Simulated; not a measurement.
Level of theory: DFT PBE, scalar-relativistic, plane waves, PAW. Cutoff 420 eV, Γ-centred meshes of about 0.25 Å⁻¹ or finer for metals and 0.3 Å⁻¹ for insulators (2π included), Gaussian smearing. No spin polarisation.

A search over trial structures of Si3Sn4 gave this relaxed cell.

Space group C2 (No. 5). a = 6.975 Å, b = 4.199 Å, c = 12.281 Å, α = 90.00°, β = 91.70°, γ = 90.00°
| atom | site | symmetry | x | y | z |
| --- | --- | --- | --- | --- | --- |
| Si | 4c | 1 | 0.3592 | 0.6548 | 0.2143 |
| Si | 2b | 2 | 0.5000 | 0.2642 | 0.5000 |
| Sn | 4c | 1 | 0.6527 | 0.7907 | 0.3763 |
| Sn | 4c | 1 | 0.4888 | 0.1631 | 0.8815 |

**Question.** Is it a true minimum?

**Answer.** It is locally stable on this q mesh, but a lower structure lies near. The phonons on a 2×2×1 q mesh of the computed 7-atom cell show no imaginary mode. (Phonon run: 8×8×4 k mesh, Gaussian smearing of 0.10 eV.) With atoms moved at random and symmetry off, it falls by 12 meV/atom into C2/m (No. 12). Conventional cell: a = 7.449 Å, b = 3.998 Å, c = 12.153 Å, β = 93.5°. Si on a site of symmetry m is surrounded by 3 Sn at 2.63–2.67 Å and 2 Sn at 2.88 Å; Si on a site of symmetry 2/m has 6 Sn at 2.74–2.85 Å; Sn on its first site has 5 Si at 2.74–2.88 Å; around Sn on its second site lie 3 Si at 2.63–2.67 Å and 1 Sn at 2.92 Å.

```
CELL_PARAMETERS angstrom
3.72463 -1.99922 0.00000
3.72463 1.99922 0.00000
-0.73239 0.00000 12.13068
ATOMIC_POSITIONS crystal
Si 0.78530 0.78530 0.28681
Si 0.21470 0.21470 0.71319
Si 0.50000 0.50000 0.00000
Sn 0.20108 0.20108 0.12126
Sn 0.79892 0.79892 0.87874
Sn 0.52368 0.52368 0.62007
Sn 0.47632 0.47632 0.37993
``` The phonon run warned that its eigensolver hadn't fully converged.

Phonons of metals hang on the k mesh and the smearing.

Wall time of the runs, where recorded: PBE cell relaxation (2 runs, 7 atoms), 4.3 to 12 min each on one thread; PBE phonon run, 25 min on 3 threads. They ran on Intel Xeon at 2.7 GHz. Launch command of the longest: `dft run input.yaml --threads 3 --pin off --max-ram 7680MiB --backend cpu --events-out ev --progress --plain --runs-dir out`. The times give a sense of scale, and aren't a controlled comparison. The hosts were shared, so the times are rough. The program was a development build.
